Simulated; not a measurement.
Computed with an electronic-structure code, DFT PBE, scalar-relativistic, plane waves, PAW. Plane waves to 420 eV, a 6×6×8 mesh through Γ for the 10-atom cell and 0.10 eV Gaussian smearing; no spin polarisation.

Formation energies are uncorrected and count from the elements' standard states at the same level.

Task: Give a relaxed trial structure of a hexagonal metal that holds Hg and 2 more elements, with a formation energy near −0.24 eV/atom and a density near 6.20 g/cm³, in a cell of 10 atoms.

Result: HgPbI3, space group P6_3/mmc (No. 194). Hg has 2 Hg at 2.55 Å and 6 I at 3.64 Å; around Pb lie 6 I at 3.40 Å; around I lie 2 Pb at 3.40 Å, 2 Hg at 3.64 Å, 2 I at 3.88 Å and 4 I at 4.26 Å.

```
Hg Pb I
1.0
     9.77307    0.00000    0.00000
    -4.88654    8.46373    0.00000
     0.00000    0.00000    5.10765
Hg Pb I
2 2 6
Direct
  0.00000 0.00000 0.00000
  0.00000 0.00000 0.50000
  0.33333 0.66667 0.75000
  0.66667 0.33333 0.25000
  0.79893 0.59785 0.75000
  0.40215 0.20107 0.75000
  0.79893 0.20107 0.75000
  0.20107 0.40215 0.25000
  0.59785 0.79893 0.25000
  0.20107 0.79893 0.25000
```

- Volume per atom: 42.25 Å³
- Density: 6.20 g/cm³
- Energy over the elements: −0.24 eV/atom
- Gap on the 6×6×8 mesh of the 10-atom cell: 0 eV (a metal)

It was reached by relaxing an invented guess, and it needn't be the stable form of this composition. The answer needn't be unique; the calculation gave this one.

Spin–orbit coupling, which can matter for Hg, I and Pb, is left out. The reference form of I is held partly by dispersion forces, which this level lacks. Symmetry constrained the relaxation, so the result can be a saddle point.

Wall times with 10 atoms in the input, where recorded: PBE single point, 18 s; PBE cell relaxation (2 runs), 5.3 to 5.6 min each. They ran on one thread of Arm Neoverse V2. Launch command: `dft run input.yaml --threads 1 --pin off --max-ram 2560MiB --backend cpu --events-out ev --progress --plain --runs-dir out`. Each time covers all that its run computed. The hosts were shared, and the program was a development build.
